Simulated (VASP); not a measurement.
# VN in VASP: relaxation of the atoms with PBE

Aim: the relaxation of the atoms of VN with PBE.

All numbers are computed with VASP 6.6.1; they aren't measurements. Logs are shortened: lines on timing, memory, paths and dates and some standing lists are left out, and cuts for length are marked.

## (1) The structure

The cell holds a slab with vacuum, 6 atoms: a = 2.912 Å, b = 2.912 Å, c = 18.019 Å, α = 90.00°, β = 90.00°, γ = 90.00°.

The cell was built by a generator and needn't be a form met in nature.

## (2) Relaxation of the atoms, PBE

File INCAR:

```
PREC     = Accurate       # precision mode
ENCUT    = 520            # plane-wave cutoff, eV
EDIFF    = 1E-6           # SCF threshold, eV
ISMEAR   = 1              # smearing method
SIGMA    = 0.1            # smearing width, eV
LREAL    = F              # projectors in reciprocal space
LASPH    = T              # aspherical terms in the spheres
NELM     = 120            # most SCF steps
ALGO     = Normal         # electronic algorithm
ISIF     = 2              # what is computed and relaxed
LWAVE    = F              # write WAVECAR
LCHARG   = F              # write CHGCAR
LDIPOL   = T            
IDIPOL   = 3            
DIPOL    = 0.5 0.5 0.500
GGA      = PE             # functional
IBRION   = 2              # ionic algorithm
NSW      = 90             # ionic steps
EDIFFG   = -0.02          # ionic threshold
KPAR     = 2
```

File KPOINTS:

```
regular mesh
0
Gamma
  11 11 1
```

File POSCAR:

```
VN
1.0
    2.9124880100      0.0000000000      0.0000000000
    0.0000000000      2.9124880100      0.0000000000
    0.0000000000      0.0000000000     18.0188800000
V N
3 3
Selective dynamics
Direct
    0.0000000000      0.0000000000      0.3857065500  F F F
    0.5000000000      0.5000000000      0.5000000000  T T T
    0.0000000000      0.0000000000      0.6142934500  T T T
    0.5000000000      0.5000000000      0.3857065500  F F F
    0.0000000000      0.0000000000      0.5000000000  T T T
    0.5000000000      0.5000000000      0.6142934500  T T T
```

Potentials or basis: VASP PAW PBE potentials, release 64 (V_sv, N).

On the command line:

```sh
$ cat potpaw_PBE.64/V_sv/POTCAR potpaw_PBE.64/N/POTCAR > POTCAR
$ mpirun -np 2 vasp_std > vasp.out
```

OUTCAR:

```text
PREC = Accurate
   ENCUT = 520
   EDIFF = 1E-6
   ISMEAR = 1
   LREAL = F
   LASPH = T
   NELM = 120
   ISIF = 2
   GGA = PE
   IBRION = 2
   NSW = 90
   EDIFFG = -0.02

 ion  position               nearest neighbor table
   1  0.000  0.000  0.386-   5 2.06   4 2.06   4 2.06   4 2.06   4 2.06   2 2.91   2 2.91   2 2.91
                             2 2.91
   2  0.500  0.500  0.500-   4 2.06   6 2.06   5 2.06   5 2.06   5 2.06   5 2.06   3 2.91   3 2.91
                             1 2.91   3 2.91   1 2.91   1 2.91   3 2.91   1 2.91
   3  0.000  0.000  0.614-   5 2.06   6 2.06   6 2.06   6 2.06   6 2.06   2 2.91   2 2.91   2 2.91
                             2 2.91
   4  0.500  0.500  0.386-   2 2.06   1 2.06   1 2.06   1 2.06   1 2.06
   5  0.000  0.000  0.500-   1 2.06   3 2.06   2 2.06   2 2.06   2 2.06   2 2.06
   6  0.500  0.500  0.614-   2 2.06   3 2.06   3 2.06   3 2.06   3 2.06

  LATTYP: Found a simple tetragonal cell.
 ALAT       =     2.9124880100
 C/A-ratio  =     6.1867653835

  Lattice vectors:

 A1 = (   2.9124880100,   0.0000000000,   0.0000000000)
 A2 = (   0.0000000000,   2.9124880100,   0.0000000000)
 A3 = (   0.0000000000,   0.0000000000,  18.0188800000)

Analysis of symmetry for initial positions (statically):
=====================================================================
 Subroutine PRICEL returns:
 Original cell was already a primitive cell.

 Routine SETGRP: Setting up the symmetry group for a
 simple tetragonal supercell.

 Subroutine GETGRP returns: Found 16 space group operations
 (whereof 16 operations were pure point group operations)
 out of a pool of 16 trial point group operations.

The static configuration has the point symmetry D_4h.

Analysis of symmetry for dynamics (positions and initial velocities):
=====================================================================
 Subroutine PRICEL returns:
 Original cell was already a primitive cell.

 Routine SETGRP: Setting up the symmetry group for a
 simple tetragonal supercell.

 Subroutine GETGRP returns: Found 16 space group operations
 (whereof 16 operations were pure point group operations)
 out of a pool of 16 trial point group operations.

The dynamic configuration has the point symmetry D_4h.

Analysis of constrained symmetry for selective dynamics:
=====================================================================
 Subroutine PRICEL returns:
 Original cell was already a primitive cell.

 Routine SETGRP: Setting up the symmetry group for a
 simple tetragonal supercell.

 Subroutine GETGRP returns: Found  8 space group operations
 (whereof  8 operations were pure point group operations)
 out of a pool of 16 trial point group operations.

The constrained configuration has the point symmetry C_4v.

 Subroutine INISYM returns: Found  8 space group operations
 (whereof  8 operations are pure point group operations),
 and found     1 'primitive' translations

----------------------------------------------------------------------------------------

                                     Primitive cell

  volume of cell :     152.8467

  direct lattice vectors                    reciprocal lattice vectors
     2.912488010  0.000000000  0.000000000     0.343349053  0.000000000  0.000000000
     0.000000000  2.912488010  0.000000000     0.000000000  0.343349053  0.000000000
     0.000000000  0.000000000 18.018880000     0.000000000  0.000000000  0.055497345

  length of vectors
     2.912488010  2.912488010 18.018880000     0.343349053  0.343349053  0.055497345

  position of ions in fractional coordinates (direct lattice)
     0.000000000  0.000000000  0.385706550
     0.500000000  0.500000000  0.500000000
     0.000000000  0.000000000  0.614293450
     0.500000000  0.500000000  0.385706550
     0.000000000  0.000000000  0.500000000
     0.500000000  0.500000000  0.614293450

  ion indices of the primitive-cell ions
   primitive index   ion index
                 1           1
                 2           2
                 3           3
                 4           4
                 5           5
                 6           6

----------------------------------------------------------------------------------------

 KPOINTS: regular mesh

Automatic generation of k-mesh.
 Grid dimensions read from file:
 generate k-points for:   11   11    1

 Generating k-lattice:

  Cartesian coordinates                     Fractional coordinates (reciprocal lattice)
     0.031213550  0.000000000  0.000000000     0.090909091  0.000000000  0.000000000
[... 40 lines left out ...]
   dimension x,y,z NGX =    24 NGY =   24 NGZ =  140
   dimension x,y,z NGXF=    48 NGYF=   48 NGZF=  280
   ions per type =               3   3
   NGX,Y,Z   is equivalent  to a cutoff of  13.70, 13.70, 12.92 a.u.
   NGXF,Y,Z  is equivalent  to a cutoff of  27.40, 27.40, 25.83 a.u.
 SYSTEM =  unknown system
   PREC   = accura    normal or accurate (medium, high low for compatibility)
   ISTART =      0    job   : 0-new  1-cont  2-samecut
   ICHARG =      2    charge: 1-file 2-atom 10-const
   ISPIN  =      1    spin polarized calculation?
   LNONCOLLINEAR =      F non collinear calculations
   LSORBIT =      F    spin-orbit coupling
   LASPH  =      T    aspherical Exc in radial PAW
   ENCUT  =  520.0 eV  38.22 Ry    6.18 a.u.   5.42  5.42 33.50*2*pi/ulx,y,z
   NELM   =    120;   NELMIN=  2; NELMDL= -5     # of ELM steps
   EDIFF  = 0.1E-05   stopping-criterion for ELM
   LREAL  =      F    real-space projection
   EDIFFG = -.2E-01   stopping-criterion for IOM
   NSW    =     90    number of steps for IOM
   IBRION =      2    ionic relax: 0-MD 1-quasi-New 2-CG
   NFREE  =      1    steps in history (QN), initial steepest desc. (CG)
   ISIF   =      2    stress and relaxation
   ISYM   =      2    0-nonsym 1-usesym 2-fastsym
   POTIM  = 0.5000    time-step for ionic-motion
   TEBEG  =    0.0;   TEEND  =   0.0 temperature during run
   PSTRESS=    0.0 pullay stress
   NELECT =      54.0000    total number of electrons
   NUPDOWN=      -1.0000    fix difference up-down
   EMIN   =  10.00;   EMAX   =-10.00  energy-range for DOS
   EFERMI =   0.00;   METHOD = LEGACY
   ISMEAR =     1;   SIGMA  =   0.10  broadening in eV -4-tet -1-fermi 0-gaus
   EFERMI_NEDOS =   21; number of points for ismear=-14 and -15
   IALGO  =     38    algorithm
   IMIX   =      4    mixing-type and parameters
     AMIX     =   0.40;   BMIX     =  1.00
     AMIX_MAG =   1.60;   BMIX_MAG =  1.00
  volume/ion in A,a.u.               =      25.47       171.91
  Fermi-wavevector in a.u.,A,eV,Ry     =   1.157322  2.187021 18.223552  1.339393
  Thomas-Fermi vector in A             =   2.293934
   LORBIT       =      0    0 simple, 1 ext, 2 COOP (PROOUT), +10 PAW based schemes
   GGA     = PE    functional components
   LHFCALC =     F    Hartree Fock is set to
   AEXX    =    0.0000 exact exchange contribution
   IVDW    =     0    specifies the selected vdW correction
   LEPSILON=     F    determine dielectric tensor
   LRPA    =     F    only Hartree local field effects (RPA)
 conjugate gradient relaxation of ions
 non-spin polarized calculation
 Methfessel and Paxton  Order N= 1 SIGMA  =   0.10
  energy-cutoff  :      520.00
  volume of cell :      152.85
 maximum number of plane-waves:      4154
 NGX is ok and might be reduce to    24
   NGX = 11   NGY = 11   NGZ = 67

--------------------------------------- Ionic step        1  -------------------------------------------

 number of electron      54.0000007 magnetization

 Free energy of the ion-electron system (eV)
  ---------------------------------------------------
  ext. energy  EPLUGINS =         0.00000000
  ---------------------------------------------------
  free energy    TOTEN  =       -56.43497716 eV

  energy without entropy =      -56.43039982  energy(sigma->0) =      -56.43345138

------------------------ aborting loop because EDIFF is reached ----------------------------------------

  FORCE on cell =-STRESS in cart. coord.  units (eV):
  Direction    XX          YY          ZZ          XY          YZ          ZX
  --------------------------------------------------------------------------------------
  -------------------------------------------------------------------------------------
  Total       -6.7080918     -6.7080918     -1.8344943      0.0000000     -0.0000000      0.0000000
  in kB      -70.3158929    -70.3158929    -19.2296273      0.0000000     -0.0000000      0.0000000
  external PRESSURE =     -53.2871377 kB  Pullay stress =       0.0000000 kB
[... 21 lines left out ...]
  FREE ENERGIE OF THE ION-ELECTRON SYSTEM (eV)
  ---------------------------------------------------
  free  energy   TOTEN  =       -56.4349771599 eV

  energy  without entropy=      -56.4303998189  energy(sigma->0) =      -56.43345138

 dipolmoment           0.000000      0.000000     -0.003551 electrons x Angstroem

--------------------------------------- Ionic step        2  -------------------------------------------

 number of electron      54.0000008 magnetization

------------------------ aborting loop because EDIFF is reached ----------------------------------------

 vacuum level on the upper side and lower side of the slab       (xc-potential included)        -0.100        -0.332

  FORCE on cell =-STRESS in cart. coord.  units (eV):
  Direction    XX          YY          ZZ          XY          YZ          ZX
  --------------------------------------------------------------------------------------
  -------------------------------------------------------------------------------------
  Total       -6.5867642     -6.5867642     -1.5394338      0.0000000      0.0000000      0.0000000
  in kB      -69.0441064    -69.0441064    -16.1367298      0.0000000      0.0000000      0.0000000
  external PRESSURE =     -51.4083142 kB  Pullay stress =       0.0000000 kB
[... 61 lines left out ...]
  FREE ENERGIE OF THE ION-ELECTRON SYSTEM (eV)
  ---------------------------------------------------
  free  energy   TOTEN  =       -56.6656039458 eV

  energy  without entropy=      -56.6640454486  energy(sigma->0) =      -56.66508445

[... ionic steps 4 to 11 ...]

--------------------------------------- Ionic step       12  -------------------------------------------

 number of electron      54.0000008 magnetization

------------------------ aborting loop because EDIFF is reached ----------------------------------------
[... 75 lines left out ...]
--------------------------------------- Ionic step       14  -------------------------------------------

 number of electron      54.0000008 magnetization

 dipolmoment           0.000000      0.000000      0.020511 electrons x Angstroem

 Free energy of the ion-electron system (eV)
  ---------------------------------------------------
  ext. energy  EPLUGINS =         0.00000000
  ---------------------------------------------------
  free energy    TOTEN  =       -56.68459813 eV

  energy without entropy =      -56.68186780  energy(sigma->0) =      -56.68368802

 E-fermi :   1.6927     XC(G=0):  -5.7012

 val. band max:        1.6844908588   @ k =   0.3636   0.1818   0.0000
 cond. band min:       1.6954427605   @ k =   0.1818   0.0909   0.0000
 fundamental gap:      0.0109519017
 Fermi energy:         1.6926577483

 k-point     1 :       0.0000    0.0000    0.0000
  band No.  band energies     occupation
      1     -63.6105      2.00000
      2     -63.5719      2.00000
      3     -63.4473      2.00000
      4     -37.5439      2.00000
      5     -37.4455      2.00000
      6     -37.3970      2.00000
[... 724 lines left out ...]
     31       3.0271     -0.00000
     32       3.0694     -0.00000

------------------------ aborting loop because EDIFF is reached ----------------------------------------

 vacuum level on the upper side and lower side of the slab       (xc-potential included)         0.109        -0.404

  FORCE on cell =-STRESS in cart. coord.  units (eV):
  Direction    XX          YY          ZZ          XY          YZ          ZX
  --------------------------------------------------------------------------------------
  -------------------------------------------------------------------------------------
  Total       -6.2951667     -6.2951667     -0.0866509      0.0000000     -0.0000000      0.0000000
  in kB      -65.9875088    -65.9875088     -0.9082960      0.0000000     -0.0000000      0.0000000
  external PRESSURE =     -44.2944379 kB  Pullay stress =       0.0000000 kB
[... 21 lines left out ...]
  FREE ENERGIE OF THE ION-ELECTRON SYSTEM (eV)
  ---------------------------------------------------
  free  energy   TOTEN  =       -56.6845981279 eV

  energy  without entropy=      -56.6818678031  energy(sigma->0) =      -56.68368802

 reached required accuracy - stopping structural energy minimisation

 vacuum level on the upper side and lower side of the slab         5.447         4.926
```

Wall time 7.5 min (2 MPI ranks of AMD EPYC 9R45 (Zen 5), shared host); peak memory 0.29 GiB.

Results:

- Free energy: -56.6846 eV
- Energy gained by relaxing: 41.6 meV/atom
- Ionic steps: 14
- Band gap on the k mesh: none (metal or under the smearing width)

The path:
```tsv
step	energy change (eV)	largest force (eV/Å)	pressure (GPa)
1	0.0000	1.8504	-5.33
2	-0.1984	1.8053	-5.14
3	-0.2306	1.7163	-4.94
4	-0.2306	1.7198	-4.95
5	-0.2434	1.5808	-5.06
6	-0.2449	1.5005	-5.09
7	-0.2467	1.4687	-4.95
8	-0.2473	1.4421	-4.82
9	-0.2485	1.4369	-4.72
10	-0.2487	1.4335	-4.64
11	-0.2493	1.4398	-4.55
12	-0.2495	1.4467	-4.47
13	-0.2496	1.4310	-4.43
14	-0.2496	1.4314	-4.43
```

Final structure:
```yaml
crystal:
  lattice:
    - [2.91249, 0.00000, 0.00000]
    - [0.00000, 2.91249, 0.00000]
    - [0.00000, 0.00000, 18.01888]
  atoms:
    - { symbol: V, position: [0.00000, 0.00000, 0.38571] }
    - { symbol: V, position: [0.50000, 0.50000, 0.49927] }
    - { symbol: V, position: [0.00000, 0.00000, 0.60456] }
    - { symbol: N, position: [0.50000, 0.50000, 0.38571] }
    - { symbol: N, position: [0.00000, 0.00000, 0.49645] }
    - { symbol: N, position: [0.50000, 0.50000, 0.61843] }
```

Levels at points of the mesh, in eV from the Fermi level:
```tsv
k point	band 23	band 24	band 25	band 26	band 27	band 28	band 29	band 30	band 31	band 32
(0.00, 0.00, 0.00)	-2.66	-2.45	-2.15	-2.15	-1.56	-0.68	-0.68	-0.49	-0.28	0.21
```

Caveat: the run has no spin polarisation.
